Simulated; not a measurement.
**Calculated with an electronic-structure code: LaVO3, relaxation**

Launch command:

```bash
dft run input.yaml --threads 2 --pin off --max-ram 4096MiB --backend cpu --events-out ev --progress --plain --runs-dir out
```

Input:

```yaml
crystal:
  lattice:
    - [4.03106931, 0.0, 0.0]
    - [0.0, 4.03106931, 0.0]
    - [0.0, 0.0, 4.03106931]
  atoms:
    - { symbol: V, position: [0.0, 0.0, 0.0], spin: 2.0 }
    - { symbol: O, position: [0.5, 0.0, 0.0] }
    - { symbol: O, position: [0.0, 0.5, 0.0] }
    - { symbol: O, position: [0.0, 0.0, 0.5] }
    - { symbol: La, position: [0.5, 0.5, 0.5] }
kpoints:
  mp_grid: { grid: [6, 6, 6], shift: [0, 0, 0] }
magnetization:
  spin_polarized: true
scf:
  occupations: { method: fermi_dirac }
  lower_state_search: "off"
hamiltonian:
  pseudopotentials: { kind: paw }
  xc: pbe
basis:
  ecutwfc: 420
  fft_grid_basis: typed
relax:
  max_steps: 40
  cell: { p_target: 20.0 }
  f_tol: 0.03
output:
  forces: true
  stress: true
  eigenvalues: true
  bader: true
  populations: true
  elf: true
  write_potential: true
  volumetric_format: npy
  dos:
    e_range: [-12, 8]
    de: 0.05
    projected: { site_lists: { La: [La], O: [O], V: [V] } }
  write_density: true
checkpoint:
  read: saved_state
```

Origin of the cell: a known structure type with other elements, at an estimated volume, so it need not be a known compound.

The smearing width isn't typed, so it takes its default of 0.1 eV.

The saved state is a converged single point of the same cell. Its moments changed on the way.

Excerpt of the output:

```
La: projections on atomic orbitals take those of the free atom [Kr 4d10] 4f0 5s2 5p6 5d1 6s2, of charge +0.00 (hamiltonian.pseudopotentials.projection_atoms); the dataset's partial waves leav […]
Pseudopotentials: kind: paw
Pseudopotential: V, paw, valence charge 13, recommended cutoff 420 eV (normal), V.paw
Pseudopotential: O, paw, valence charge 6, recommended cutoff 420 eV (normal), O.paw
Pseudopotential: La, paw, valence charge 11, recommended cutoff 420 eV (normal), La.paw
Functional definition: PBE
  exchange = pbe_x(kappa = kappa, mu = beta*pi^2/3)
  correlation = pbe_c(beta = beta)
Crystal: 5 atoms, lattice volume = 65.503 Å³
Basis set: ecut = 420 eV, 1309 PW (Γ), exchange–correlation on 54×54×54 points (8 copies of the dense FFT grid, shifted against one another)
Bands: 27, of which v1, the nominal top of the filled ones, is band 21 counted from 1 (20 counted from 0)
[… 12 lines left out …]
Starting moments: Σ|m| = 2 μB on 1 of 5 sites; this step starts from the density that it was given
Functional: x = pbe(κ = 0.804, μ = 0.219515), c = pbe(β = 0.066725)
SCF iter   1: F=—  HF=-10871.361357 eV  Δρ=5.32e-3  dr2=1.45e-3  dr2_m=6.17e-3  M=1.971 μB ∫|m|=2.029 μB
SCF iter   2: F=—  HF=-10871.452794 eV  Δρ=2.10e-3  dr2=7.07e-4  dr2_m=2.55e-5  M=1.972 μB ∫|m|=2.032 μB
SCF iter   3: F=—  HF=-10871.461948 eV  Δρ=4.74e-4  dr2=4.90e-5  dr2_m=2.23e-6  M=1.973 μB ∫|m|=2.034 μB
SCF iter   4: F=—  HF=-10871.462700 eV  Δρ=8.94e-5  dr2=3.93e-6  dr2_m=1.08e-6  M=1.974 μB ∫|m|=2.035 μB
SCF iter   5: F=—  HF=-10871.462712 eV  Δρ=3.67e-5  dr2=5.05e-7  dr2_m=2.83e-7  M=1.974 μB ∫|m|=2.036 μB
SCF iter   6: F=—  HF=-10871.462715 eV  Δρ=1.55e-5  dr2=1.75e-7  dr2_m=3.30e-8  M=1.974 μB ∫|m|=2.036 μB
SCF iter   7: F=—  HF=-10871.462716 eV  Δρ=9.73e-6  dr2=6.61e-8  dr2_m=2.56e-8  M=1.974 μB ∫|m|=2.036 μB
SCF iter   8: F=—  HF=-10871.462717 eV  Δρ=1.05e-5  dr2=2.38e-8  dr2_m=4.41e-8  M=1.974 μB ∫|m|=2.036 μB
SCF iter   9: F=-10871.462718 eV  HF=-10871.462718 eV  Δρ=6.79e-6  dr2=2.50e-8  dr2_m=1.34e-8  M=1.974 μB ∫|m|=2.036 μB
SCF iter  10: F=-10871.462718 eV  HF=-10871.462718 eV  Δρ=3.49e-6  dr2=2.09e-9  dr2_m=5.17e-9  M=1.974 μB ∫|m|=2.036 μB
relax step   1: F+E_penalty+E_count = -10871.462718 eV  Δ(F+E_penalty+E_count) = +0.000e0 eV  max|allowed force component| = 0.0 eV/Å  Δτ_max = 0.0000 Å  P = -13.084 GPa  Ω = 65.503 Å³  (10 S […]
relax step   2: F+E_penalty+E_count = -10871.641428 eV  Δ(F+E_penalty+E_count) = -1.787e-1 eV  max|allowed force component| = 0.0 eV/Å  Δτ_max = 0.0000 Å  P = +8.838 GPa  Ω = 56.574 Å³  energ […]
relax step   3: F+E_penalty+E_count = -10871.265098 eV  Δ(F+E_penalty+E_count) = +3.763e-1 eV  max|allowed force component| = 0.0 eV/Å  Δτ_max = 0.0000 Å  P = +26.462 GPa  Ω = 52.910 Å³  ener […]
relax step   4: F+E_penalty+E_count = -10871.431597 eV  Δ(F+E_penalty+E_count) = -1.665e-1 eV  max|allowed force component| = 0.0 eV/Å  Δτ_max = 0.0000 Å  P = +20.088 GPa  Ω = 54.095 Å³  ener […]
relax step   5: F+E_penalty+E_count = -10871.433667 eV  Δ(F+E_penalty+E_count) = -2.070e-3 eV  max|allowed force component| = 0.0 eV/Å  Δτ_max = 0.0000 Å  P = +20.000 GPa  Ω = 54.113 Å³  ener […]
relax step   6: F+E_penalty+E_count = -10871.416359 eV  Δ(F+E_penalty+E_count) = +1.731e-2 eV  max|allowed force component| = 0.0 eV/Å  Δτ_max = 0.0000 Å  P = +19.347 GPa  Ω = 54.113 Å³  stress off target by 6.53e-1 GPa […]
relax step   7: F+E_penalty+E_count = -10871.401157 eV  Δ(F+E_penalty+E_count) = +1.520e-2 eV  max|allowed force component| = 0.0 eV/Å  Δτ_max = 0.0000 Å  P = +20.012 GPa  Ω = 53.984 Å³  ener […]
relax step   8: F+E_penalty+E_count = -10871.400697 eV  Δ(F+E_penalty+E_count) = +4.603e-4 eV  max|allowed force component| = 0.0 eV/Å  Δτ_max = 0.0000 Å  P = +19.999 GPa  Ω = 53.984 Å³  stress off target by 1.43e-3 GPa […]
SCF 8 converged in 6 iterations: F = -10871.400697 eV  dr2 = 1.36e-11
basis re-selected at this cell: Δ(F+E_penalty+E_count) = +4.603e-4 eV, ΔP = -0.014 GPa vs the last step (what re-selecting the basis moved, of the pressure what is left beyond the Pulay corre […]
SCF converged after 6 iterations
Magnetization: -0.4104 μB (20.7948 up, 21.2052 down)
Absolute magnetization: 0.4162 μB (∫|ρ↑−ρ↓|, with the PAW one-centre terms)
Spin contamination: 0.0027 ħ² per cell (⟨S²⟩ above its minimum at these occupations)
Per-site moments (μB) at R_I (Å): [(-0.267822, 0.779501), (-0.006058, 0.779501), (-0.006058, 0.779501), (-0.006058, 0.779501), (-0.017435, 1.102381)]
Free energy (F): -10871.400697 eV
Harris-Foulkes:  -10871.400697 eV  (|F-HF|=3.64e-12)
Internal energy: -10871.309601 eV  (E = F + TS)
E sigma→0 (E₀):  -10871.355149 eV
Entropy (-TS):   -0.091095 eV (-18.219 meV/atom)
Fermi energy:    17.121227 eV
--- Per-component energies (eV) ---
  E_band       = -56.046948
  E_kinetic    = 1066.659956
  E_local      = -2213.041578  (includes V_loc(G=0)·N_el)
  E_nonlocal   = 195.783942
  E_hartree    = 933.389917
  E_xc         = -495.612982
  E_vxc        = -601.719115  (∫ρ·V_xc dr)
  E_paw        = -7005.669067  (= ΣΔE_a)
  E_vpaw       = -370.517807  (= ΣTr[D̂ρ^β])
  E_aug_tail   = 0.007728  (compensation charges beyond the density's cutoff)
  E_ewald      = -3352.827516
  E_smearing   = -0.091095  (= −TS)
  Σ components = -10871.400697   (vs F -10871.400697, Δ=0.00e0)
--- Forces (eV/Å), atoms counted from 1 ---
  atom   1  V     -0.000000    -0.000000     0.000000
  atom   2  O      0.000000     0.000000    -0.000000
  atom   3  O     -0.000000     0.000000     0.000000
  atom   4  O     -0.000000    -0.000000    -0.000000
  atom   5  La     0.000000    -0.000000    -0.000000
  max |Σ_I F_I| component: 0.0 eV/Å
--- Stress (GPa, compression-positive) ---
       19.998568      -0.000000      -0.000000
       -0.000000      19.998568       0.000000
       -0.000000       0.000000      19.998568
  P = ⅓ Tr σ = 19.9986 GPa (199.986 kbar)
--- Relaxed structure (6 steps of the walk, 6 accepted, 2 SCFs on fresh bases) ---
  F+E_penalty+E_count = -10871.400697 eV   max|allowed force component| = 0.0 eV/Å   (the final SCF, on the basis selected at the relaxed cell)
  cell:  # Å, volume = 53.9844 Å³
    - [3.779398, 0.0, 0.0]
    - [0.0, 3.779398, 0.0]
    - [0.0, 0.0, 3.779398]
  atoms:
    - { symbol: V, position: [0.0, 0.0, 0.0] }
    - { symbol: O, position: [0.5, 0.0, 0.0] }
    - { symbol: O, position: [0.0, 0.5, 0.0] }
    - { symbol: O, position: [0.0, 0.0, 0.5] }
    - { symbol: La, position: [0.5, 0.5, 0.5] }
--- Löwdin populations: 5 sites ---
  site symbol       q [e]    m [muB]
     0      V     11.9073    -0.3547
     1      O      6.5988    -0.0059
     2      O      6.5988    -0.0059
     3      O      6.5988    -0.0059
     4     La     10.1739    -0.0358
  spilling = 0.002912 (of n_electrons = 42.000000)
--- Bader charges: 5 sites ---
  site symbol  charge [e]  shift [e]    m [muB]
     0      V      1.8630     0.0038    -0.3290
     1      O     -1.2801     0.0013    -0.0179
     2      O     -1.2801     0.0013    -0.0179
     3      O     -1.2801     0.0013    -0.0179
     4     La      1.9774     0.0000    -0.0276
  estimated error of the sums over rays = 4.4e-4 e
```

The starting structure.

Space group Pm-3m (No. 221); the run's cell has a = 4.031 Å, b = 4.031 Å, c = 4.031 Å, α = 90.00°, β = 90.00°, γ = 90.00°. Shortest distances: O–V 2.02 Å, O–O 2.85 Å, La–O 2.85 Å, La–V 3.49 Å.

After:

Space group Pm-3m (No. 221); the run's cell has a = 3.779 Å, b = 3.779 Å, c = 3.779 Å, α = 90.00°, β = 90.00°, γ = 90.00°. Shortest distances: O–V 1.89 Å, O–O 2.67 Å, La–O 2.67 Å, La–V 3.27 Å.

```
Enthalpy lowered by     : 275.2 meV/atom
Volume change           : -17.58 %
Final pressure          : 20.00 GPa
Relaxation steps listed : 8
Total moment            : 0.41 μB
```

Caveats: no spin-orbit coupling, though heavy elements are present; the relaxation held the start's symmetry, so the end may be a saddle point; the program can leave such a cell on a higher state.

Time: 75 s on 2 threads of Arm Neoverse V1, with other jobs on the host, peak memory 0.51 GiB, from a saved density.
